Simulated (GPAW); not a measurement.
# TiS in GPAW: the effect of dispersion correction

Crystal: TiS.

```
CELL_PARAMETERS angstrom
0.00000 2.96096 2.96096
2.96096 0.00000 2.96096
2.96096 2.96096 0.00000
ATOMIC_POSITIONS crystal
Ti 0.00000 0.00000 0.00000
S 0.25000 0.25000 0.25000
```

The cell comes from a database or a generator and needn't be the stable form of this composition.

- Program: GPAW 26.7.0
- Functional: PBE
- Potentials or basis: GPAW PAW data sets (gpaw-data 1.2.1)
- Cutoff: 600 eV
- Basis: pw
- k mesh: 6 × 6 × 6
- Occupations: fermi-dirac, width 0.05 eV
- Spin: no spin polarisation
- Task of each run: elastic constants

The series moves dispersion correction from these settings.

| dispersion correction | c11 (GPa) | c12 (GPa) | c33 (GPa) | energy per atom (eV/atom) | c44 (GPa) | volume per atom (A^3/atom) |
| --- | --- | --- | --- | --- | --- | --- |
| none | ? | ? | ? | ? | ? | ? |
| D3 | 105.4 | 90.74 | 105.4 | -6.603 | -10.7 | 19.83 |
| D3(BJ) | 106.6 | 95.47 | 106.6 | -6.739 | -15.1 | 19.43 |
| D4 | 189.2 | 168.4 | 189.2 | -6.713 | -4.21 | 19.81 |
| D3(BJ)-ATM | 106.7 | 94.8 | 106.7 | -6.715 | -14.48 | 19.51 |
| D3(op) | 107.5 | 96.35 | 107.5 | -6.666 | -14.84 | 19.46 |
| D3M(BJ) | 106.4 | 109.6 | 106.4 | -7.249 | -29.77 | 18.33 |

Question: What does the run at none give?

Answer: c11 (GPa) 102.1; c12 (GPa) 85.62; c33 (GPa) 102.1; energy per atom (eV/atom) -6.331; c44 (GPa) -10.09; volume per atom (A^3/atom) 20.17.

Run time: the GPAW run behind this (2 atoms in its input) took 21 min (wall time) on one thread of Intel Xeon Platinum 8488C (Sapphire Rapids). The host was shared with other jobs.
